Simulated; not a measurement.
Input

```yaml
crystal:
  lattice:
    - [3.0879748871, 0.0, 0.0]
    - [0.0, 3.0879748871, 0.0]
    - [0.0, 0.0, 3.0879748871]
  atoms:
    - { symbol: Sc, position: [0.0, 0.0, 0.0] }
hamiltonian:
  xc: pbe
  pseudopotentials:
    kind: paw
    paw:
      Sc: "pseudopotentials/Sc.paw"
basis:
  ecutwfc: 420
  fft_grid_basis: typed
kpoints:
  mp_grid: { grid: [12, 12, 12], shift: [0, 0, 0] }
magnetization:
  spin_polarized: false
scf:
  occupations: { method: fermi_dirac, width: 0.1 }
  lower_state_search: "off"
output:
  stress: true
```

Terminal output

```
Engine: dft, x86_64-unknown-linux-gnu
Pseudopotentials: kind: paw
Pseudopotential: Sc, paw, valence charge 11, recommended cutoff 420 eV (normal) 
Functional definition: PBE
  parameter kappa = 0.804
  parameter beta = 0.06672455060314922
  exchange = pbe_x(kappa = kappa, mu = beta*pi^2/3)
  correlation = pbe_c(beta = beta)
Crystal: 1 atoms, lattice volume = 29.446 Å³
Basis set: ecut = 420 eV, 587 PW (Γ)
Bands: 10, of which v1, the nominal top of the filled ones, is band 6 counted from 1 (5 counted from 0)
Symmetry: 48 space group operations
Space group: Pm-3m (ITA 221), of the structure as read, at distance tolerance 3.1e-5 Å
k-points: 84 of 1728
Non-local potential: Sc, projectors of the file, l = 0: 3, l = 1: 2, l = 2: 3, l = 3: 1
PAW form: soft (Blöchl's): semilocal exchange-correlation on the pseudo side does not see the compensation charge
PAW one-centre angular grid: Sc, 590 points (default); XC on 64 Gauss nodes
Initial density: superposition of atomic densities (neutral atoms: chi_scale 0, normalization atom), corrected by the library's trained network
Initial wavefunctions: pseudopotential atomic-orbital guess
Functional: x = pbe(κ = 0.804, μ = 0.2195149727645171), c = pbe(β = 0.06672455060314922)
SCF iter   1: F=—  HF=-2135.054610 eV  |F-HF|=—  |Δ(HF+E_count)|=         —  Δρ=6.16e-3  dr2=1.12e-2  ethr=1.77e-3  ⟨swp⟩=4.2  Hψ=4523  notcnv=0
SCF iter   2: F=—  HF=-2135.052643 eV  |F-HF|=—  |Δ(HF+E_count)|=   1.97e-3  Δρ=3.30e-3  dr2=3.09e-3  ethr=1.02e-4  ⟨swp⟩=1.0  Hψ=1513  notcnv=0
SCF iter   3: F=—  HF=-2135.052254 eV  |F-HF|=—  |Δ(HF+E_count)|=   3.89e-4  Δρ=5.81e-4  dr2=1.29e-4  ethr=2.81e-5  ⟨swp⟩=1.8  Hψ=948  notcnv=0
SCF iter   4: F=—  HF=-2135.052238 eV  |F-HF|=—  |Δ(HF+E_count)|=   1.56e-5  Δρ=1.41e-4  dr2=6.02e-6  ethr=1.17e-6  ⟨swp⟩=2.5  Hψ=1241  notcnv=0
SCF iter   5: F=—  HF=-2135.052239 eV  |F-HF|=—  |Δ(HF+E_count)|=   9.00e-7  Δρ=1.53e-5  dr2=7.27e-8  ethr=5.47e-8  ⟨swp⟩=2.9  Hψ=1418  notcnv=0
SCF iter   6: F=-2135.052239 eV  HF=-2135.052239 eV  |F-HF|=1.69e-10  |Δ(HF+E_count)|=   9.96e-9  Δρ=8.99e-7  dr2=3.29e-10  ethr=6.60e-10  ⟨swp⟩=2.0  Hψ=2818  notcnv=0
SCF 1 converged in 6 iterations: F = -2135.052239 eV  dr2 = 3.29e-10
SCF converged after 6 iterations
Free energy (F): -2135.052239 eV
Harris-Foulkes:  -2135.052239 eV  (|F-HF|=1.69e-10)
Internal energy: -2134.957478 eV  (E = F + TS)
E sigma→0 (E₀):  -2135.004858 eV
Entropy (-TS):   -0.094762 eV (-94.762 meV/atom)
Fermi energy:    7.460297 eV
--- Per-component energies (eV) ---
  E_band       = -192.276370
  E_kinetic    = 259.050331
  E_local      = -946.555148  (includes V_loc(G=0)·N_el)
  E_nonlocal   = 84.523851
  E_hartree    = 327.425812
  E_xc         = -103.064457
  E_vxc        = -127.453038  (∫ρ·V_xc dr)
  E_paw        = -955.880361  (= ΣΔE_a)
  E_vpaw       = -116.693509  (= ΣTr[D̂ρ^β])
  E_aug_tail   = 0.000010  (compensation charges beyond the density's cutoff)
  E_ewald      = -800.457516
  E_smearing   = -0.094762  (= −TS)
  E_closure    = -0.000000  (closes the sum)
  Σ components = -2135.052239   (vs F -2135.052239, Δ=0.00e0)
--- Stress (GPa, compression-positive) ---
       -3.384891      -0.000000       0.000000
        0.000000      -3.384891       0.000000
        0.000000      -0.000000      -3.384891
  P = ⅓ Tr σ = -3.3849 GPa (-33.849 kbar)
```

Command:

```sh
dft run input.yaml --threads 1 --pin off --max-ram 3584MiB --backend cpu --events-out ev --progress --plain --runs-dir out
```

On 1 thread of Intel(R) Xeon(R) Platinum 8259CL CPU @ 2.50GHz (Skylake/Cascade Lake) (shared host) this took about 2.5 s of wall time and 2.4 s of CPU time.
